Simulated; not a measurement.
# ThMg2 (MgCu2 type): zero-pressure volume and bulk modulus with r²SCAN + D3(BJ)-ATM

An exercise on one series of results from a longer session: the logs are not shown, and one member is left open.

Method: DFT r²SCAN + D3(BJ)-ATM, scalar-relativistic, plane waves, PAW.

1 further run of the same task is left out (it didn't finish).

**The system as given**

The structure is cubic, space group Fd-3m (No. 227). Conventional cell: a = 8.570 Å, b = 8.570 Å, c = 8.570 Å, α = 90.00°, β = 90.00°, γ = 90.00°. Th (site symmetry -43m) is surrounded by 12 Mg at 3.55 Å and 4 Th at 3.71 Å. Mg (site symmetry -3m) is surrounded by 6 Mg at 3.03 Å.

As a file:

```
CELL_PARAMETERS angstrom
0.00000 4.28500 4.28500
4.28500 0.00000 4.28500
4.28500 4.28500 0.00000
ATOMIC_POSITIONS crystal
Th 0.75000 0.75000 0.75000
Th 0.50000 0.50000 0.50000
Mg 0.12500 0.12500 0.12500
Mg 0.62500 0.12500 0.12500
Mg 0.12500 0.62500 0.12500
Mg 0.12500 0.12500 0.62500
```

An earlier run on this cell at PBE gave -0.22 GPa at 26.226 Å³/atom (6×6×6 mesh), a metal on this mesh.

Set-up of the first run:

The input, input.yaml:

```yaml
crystal:
  lattice:
    - [0.0, 4.2849972928, 4.2849972928]
    - [4.2849972928, 0.0, 4.2849972928]
    - [4.2849972928, 4.2849972928, 0.0]
  atoms:
    - { symbol: Th, position: [0.75, 0.75, 0.75] }
    - { symbol: Th, position: [0.5, 0.5, 0.5] }
    - { symbol: Mg, position: [0.125, 0.125, 0.125] }
    - { symbol: Mg, position: [0.625, 0.125, 0.125] }
    - { symbol: Mg, position: [0.125, 0.625, 0.125] }
    - { symbol: Mg, position: [0.125, 0.125, 0.625] }
basis:
  ecutwfc: 500
  ecutrho_ratio: 4
kpoints:
  mp_grid: { grid: [6, 6, 6] }
hamiltonian:
  xc: r2scan
  dispersion: d3bjatm
scf:
  occupations: { method: gaussian, width: 0.05 }
output:
  forces: true
  stress: true
  eigenvalues: true
```

Launch:

```sh
> dft run input.yaml --threads 8 --pin off --max-ram 12288MiB --backend cpu --events-out ev --progress --plain --runs-dir out
```

Among the steps run: At the given cell; Stepping to 26.039 Å³/atom; Stepping to 25.694 Å³/atom; Volume × 0.98 of the new zero; Volume × 1.02 of the new zero; Volume × 1.04 of the new zero; Volume × 1.06 of the new zero.

One of the session's tables, all rows but one given; the rest of the session is left out.

It belongs to the step «Energy and pressure against volume». 

```
volume (Å³/atom)  energy (meV/atom)  pressure (GPa)
          25.180               1.78            1.12
          25.694               0.00           -0.01
          26.208               1.69           -1.03
          26.722                  ?               ?
          27.236              14.28           -2.82
```

Q: Estimate the row for volume (Å³/atom) = 26.722 from the others.

Worked estimate for «energy (meV/atom)». A straight line through the neighbours (26.208, 1.69) and (27.236, 14.28) gives 1.69 + (14.28 − 1.69) × (26.722 − 26.208) / (27.236 − 26.208) = 7.99; a parabola fitted to 3 rows on both sides gives 6.45.

The run gave: energy (meV/atom): 6.55; pressure (GPa): -1.97. In «energy (meV/atom)» the line misses by +1.44 and the parabola by -0.10.

Run times: 8 of the runs behind this (inputs of 6 atoms) took 0.84 to 2 s of wall time each (median 2 s), on 8 threads of Arm Neoverse V2. Among them: PBE single point, 0.84 s. The hosts were shared, so the times are rough. The program was a development build.
